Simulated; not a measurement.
# Run, CuSe

Input file of the program:

```yaml
crystal:
  lattice:
    - [1.74301346, 3.01898755, 0.0]
    - [-1.74301346, 3.01898755, 0.0]
    - [0.0, 0.0, 5.8457989]
  atoms:
    - { symbol: Se, position: [0.0, 0.0, 0.0] }
    - { symbol: Se, position: [0.0, 0.0, 0.5] }
    - { symbol: Cu, position: [0.3333, 0.3334, 0.25], spin: 1, spin_axis: [0.0, 0.0, 1.0] }
    - { symbol: Cu, position: [0.6666, 0.6667, 0.75], spin: 1, spin_axis: [0.0, 0.0, 1.0] }
  symmetry: { tolerance: 0.0003 }
kpoints:
  mp_grid: { grid: [10, 10, 6], shift: [0, 0, 0] }
  band_path:
    path:
      - [0.0, 0.0, 0.0]
      - [0.49999999, -3.0e-08, 0.0]
      - [0.66666664, 0.33333329, 0.0]
      - [0.0, 0.0, 0.0]
      - [0.0, 0.0, 0.5]
      - [0.49999999, -3.0e-08, 0.5]
      - [0.66666664, 0.33333329, 0.5]
      - [0.0, 0.0, 0.5]
      - [0.49999999, -3.0e-08, 0.5]
      - [0.49999999, -3.0e-08, 0.0]
      - [0.66666664, 0.33333329, 0.5]
    npoints: 6
magnetization:
  noncollinear: true
  spin_orbit: true
scf:
  occupations: { method: gaussian, width: 0.0817 }
  lower_state_search: "off"
  max_iter: 200
hamiltonian:
  pseudopotentials: { kind: paw_fr }
  xc: pbesol
basis:
  ecutwfc: 420
  fft_grid_basis: typed
output:
  forces: true
  stress: true
  eigenvalues: true
  bader: true
  populations: true
  elf: true
  write_potential: true
  volumetric_format: npy
  dos:
    e_range: [-12, 8]
    de: 0.05
    projected: { site_lists: { Cu: [Cu], Se: [Se] } }
    method: { smearing: { sigma: 0.1, scheme: gaussian } }
checkpoint:
  read: saved_state
```

The run starts from an earlier solution of this cell. The state carries no moments; the state need not be the lowest.

Parts of the output:

```
Magnetization: |M| = 0.0000 μB,  M = (+0.0000,  0.0000,  0.0000) μB
Absolute magnetization: 0.0000 μB (∫|m|, with the PAW one-centre terms)
  site 0: m = (+0.0000,  0.0000,  0.0000) μB, |m| = 0.0000 μB  (R = 1.03 Å)
  site 1: m = (+0.0000, +0.0000,  0.0000) μB, |m| = 0.0000 μB  (R = 1.03 Å)
  site 2: m = (+0.0000,  0.0000,  0.0000) μB, |m| = 0.0000 μB  (R = 1.03 Å)
  site 3: m = ( 0.0000, +0.0000,  0.0000) μB, |m| = 0.0000 μB  (R = 1.03 Å)
Free energy (F): -24026.4960 eV
Harris-Foulkes:  -24026.4960 eV  (|F-HF|=2.69e-10)
Internal energy: -24026.4857 eV  (E = F + TS)
E sigma→0 (E₀):  -24026.4908 eV
Entropy (-TS):   -0.0103 eV (-2.580 meV/atom)
Fermi energy:    14.2530 eV
--- Stress (GPa, compression-positive) ---
        8.8817       0.0000       0.0000
        0.0000       8.8817       0.0000
        0.0000       0.0000      14.1411
  P = ⅓ Tr σ = 10.6348 GPa (106.348 kbar)
--- Bader charges: 4 sites ---
  site symbol  charge [e]  shift [e]  m_x [muB]  m_y [muB]  m_z [muB]
     0     Se     -0.3982     0.0046     0.0000     0.0000     0.0000
     1     Se     -0.3982     0.0046     0.0000     0.0000     0.0000
     2     Cu      0.3982     0.0046     0.0000     0.0000     0.0000
     3     Cu      0.3982     0.0046     0.0000     0.0000     0.0000
```

Origin: a known structure type with other elements, at an estimated volume, so it need not be a known compound. Caveats: the SCF threshold is loose for a stress.

The run behind this (4 atoms in its input) took 65 s (wall time) on 2 threads (processor not recorded). The program was a development build.
